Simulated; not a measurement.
Level of theory: DFT PBE, scalar-relativistic, plane waves, PAW. All cells share a 420 eV cutoff and Γ-centred k meshes spaced about 0.3 Å⁻¹ or finer (0.25 for metals, 2π included). No spin polarisation.

Temperature and zero-point effects are left out.

Compare these two cells of Na2Hf2Cd, each relaxed at this level.

A. Space group I4/mmm (No. 139), tetragonal, a = 3.152 Å, c = 25.978 Å. Na is surrounded by 4 Na at 3.15 Å, 4 Cd at 3.40 Å and 4 Hf at 3.68 Å; around Hf lie 8 Hf at 3.00–3.15 Å and 4 Na at 3.68 Å; Cd has 4 Cd at 3.15 Å and 8 Na at 3.40 Å.

B. Space group Cmmm (No. 65), orthorhombic, a = 4.671 Å, b = 17.858 Å, c = 3.024 Å. Na is surrounded by 4 Na at 3.02–3.03 Å, 4 Hf at 3.47 Å and 1 Cd at 3.50 Å; Hf has 3 Hf at 2.86–3.02 Å, 4 Cd at 3.13 Å and 4 Na at 3.47 Å; around Cd lie 2 Cd at 3.02 Å, 8 Hf at 3.13 Å and 2 Na at 3.50 Å.

Question: Which is lower in energy, and by how much?

Answer: A is lower, by 0.34 eV/atom. A has space group I4/mmm (No. 139), 25.8 Å³/atom and no gap on its mesh; B has space group Cmmm (No. 65), 25.2 Å³/atom and no gap. Counting all near atoms (those within 1.25 times the shortest distance at each site; a plus sign parts nearer from farther groups), A has Na 12, Hf 8+4, Cd 12 and B has Na 4+5, Hf 7+4, Cd 10+2. Even the lower one lies +0.12 eV/atom against the reference forms of the elements (uncorrected), so neither is stable at this level. Both come from trial cells of a structure search.

Spin–orbit coupling, which can matter for Hf, is left out. Cells relaxed within their symmetry can be saddle points.

Run times: of two of the runs behind this (PBE cell relaxation; inputs of 5 atoms), the shorter took 5.2 min of wall time and the longer 7.7 min, on one thread of Arm Neoverse V2. Launch command: `dft run input.yaml --threads 1 --pin off --max-ram 2560MiB --backend cpu --events-out ev --progress --plain --runs-dir out`. The hosts were shared, so the times are rough. The program was a development build.
